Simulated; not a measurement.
The guess for NaAl2O3 was proposed by analogy with related compounds (Cmc2_1, No. 36). Its size is a guess.

```xyz
12
Lattice="5.1000 -2.9250 0.0000 5.1000 2.9250 0.0000 0.0000 0.0000 5.0500" Properties=species:S:1:pos:R:3 pbc="T T T"
Na    5.1000   -1.9305    5.0046
Na    5.1000    1.9305    2.4795
Al    3.3252    0.9067    0.0000
Al    3.3252   -0.9067    2.5250
Al    6.8748    0.9067    0.0000
Al    6.8748   -0.9067    2.5250
O     6.5749   -1.1250    4.5995
O     3.6251   -1.1250    4.5995
O     5.1000    2.2610    4.2713
O     6.5749    1.1250    2.0745
O     3.6251    1.1250    2.0745
O     5.1000   -2.2610    1.7463
```

Computed with DFT PBE, scalar-relativistic, plane waves, PAW. Cutoff 420 eV, Gaussian smearing, Γ-centred meshes. Cell and atoms relax first on a coarse mesh, the cell is then made exact in the group found at 0.06 to 0.08 Å, and last on a converged mesh; the steps can't lower the symmetry of their start. No spin polarisation.

A guess keeps its type if space group and coordination stay and the shape of the cell changes little (axis ratios within about 15 %, angles within 6°); the volume may change.

Task: Does it keep its structure type, or change into something else?

Result: It doesn't keep its type. The symmetry stays Cmc2_1 (No. 36). The volume per atom shrinks by 4.6 %, from 12.6 to 12.0 Å³. The shortest distance goes from 1.73 Å (Na–O) to 1.78 Å (Al–O). Counting neighbours within 15 % of an atom's shortest distance, the start has Al 4, Na 4, O 1/2 and the end Al 4, Na 2, O 2/3. In detail, at the end Na is surrounded by 1 O at 2.20 Å, 1 O at 2.40 Å, 3 O at 2.63–2.68 Å, 6 Al at 3.10–3.21 Å, 2 O at 3.21 Å and 2 Na at 3.21 Å; around Al lie 4 O at 1.78–1.91 Å, 3 Al at 3.06–3.13 Å and 3 Na at 3.10–3.21 Å; around O on a site of symmetry 1 lie 3 Al at 1.86–1.91 Å and 1 Na at 2.63 Å; 1 more site not described.

```cif
data_structure
_symmetry_space_group_name_H-M 'P 1'
_symmetry_Int_Tables_number 1
_cell_length_a 5.6814
_cell_length_b 5.6814
_cell_length_c 5.0554
_cell_angle_alpha 90.000
_cell_angle_beta 90.000
_cell_angle_gamma 61.771
_cell_volume 143.77
loop_
_atom_site_label
_atom_site_type_symbol
_atom_site_fract_x
_atom_site_fract_y
_atom_site_fract_z
_atom_site_occupancy
Na1 Na 0.83047 0.16953 0.98214 1
Na2 Na 0.16953 0.83047 0.48214 1
Al1 Al 0.19202 0.48699 0.99560 1
Al2 Al 0.48699 0.19202 0.49560 1
Al3 Al 0.51301 0.80798 0.99560 1
Al4 Al 0.80798 0.51301 0.49560 1
O1 O 0.85509 0.60206 0.83754 1
O2 O 0.39794 0.14491 0.83754 1
O3 O 0.20635 0.79365 0.00999 1
O4 O 0.60206 0.85509 0.33754 1
O5 O 0.14491 0.39794 0.33754 1
O6 O 0.79365 0.20635 0.50999 1
```

The zero of energy is the elements' standard structures at the same level (O₂ as a molecule); no fitted shifts are applied.

Task: At what energy does it end?

Result: −2.29 eV/atom.

The last run used a 6×6×6 mesh for its 12-atom cell and Gaussian smearing of 0.10 eV. A structure relaxed within its symmetry needn't be a true minimum. Another cell of the same search, in P1, lies 38 meV/atom lower, so this cell isn't the stable form at this level.

In counts of neighbours, a slash parts the counts of unlike sites.

Wall time of the runs with 12 atoms in the input, where recorded: PBE single point (2 runs), 26 to 27 s each; PBE cell relaxation (3 runs), 29 s to 10 min each. They ran on one thread of Intel Xeon 6975P-C (Granite Rapids). Launch command: `dft run input.yaml --threads 1 --pin off --max-ram 2560MiB --backend cpu --events-out ev --progress --plain --runs-dir out`. This isn't a like-for-like benchmark. The hosts were shared, and the program was a development build.
